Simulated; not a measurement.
## Mo3H2: from a trial structure to a relaxed crystal

Method: DFT PBE, scalar-relativistic, plane waves, PAW. Cutoff 420 eV, Γ-centred k mesh, Gaussian smearing, no spin polarisation in the final step.

The start puts Mo3H2 on the sites of a reported Mg3P2 cell (Pn-3m, No. 224), with H in place of P, Mo in place of Mg, at a guessed volume.

```
H Mo
1.0
     5.05572    0.00000    0.00000
     0.00000    5.05572    0.00000
     0.00000    0.00000    5.05572
H Mo
4 6
Cartesian
  1.2639 1.2639 1.2639
  1.2639 3.7918 3.7918
  3.7918 3.7918 1.2639
  3.7918 1.2639 3.7918
  0.0000 2.5279 2.5279
  0.0000 2.5279 0.0000
  2.5279 0.0000 2.5279
  0.0000 0.0000 2.5279
  2.5279 0.0000 0.0000
  2.5279 2.5279 0.0000
```

Cell and atoms relax at zero pressure; the relaxation can't lower the symmetry of the start.

The zero of energy is the elements' standard structures at the same level (H₂ as a molecule); no fitted shifts are applied.

(1) Which crystal results?

(2) What are its volume, energy, density and gap?

Results:

(1) It keeps Pn-3m (No. 224). Conventional cell: a = 5.003 Å. Around H lie 6 Mo at 2.17 Å; Mo is coordinated by 4 H at 2.17 Å and 4 Mo at 2.50 Å.

Space group Pn-3m:1 (No. 224). a = 5.003 Å, b = 5.003 Å, c = 5.003 Å, α = 90.00°, β = 90.00°, γ = 90.00°
```json
{"atom": "H", "site": "4b", "symmetry": ".-3m", "x": "0.2500", "y": "0.2500", "z": "0.2500"}
{"atom": "Mo", "site": "6d", "symmetry": "-42.m", "x": "0.0000", "y": "0.5000", "z": "0.5000"}
```

(2) The volume per atom is 12.52 Å³. The density is 7.69 g/cm³. The energy over the elements is 0.87 eV/atom and the gap on the 8×8×8 mesh is 0 eV (a metal).

The final run used a 8×8×8 mesh on its 10-atom cell and 0.10 eV smearing. The k mesh leaves about 4 meV/atom of noise in metals. Symmetry constrained the relaxation, so the result can be a saddle point.

Cost: 2 runs of about 1.4 core-minutes in all, on Arm Neoverse V2 (shared hosts).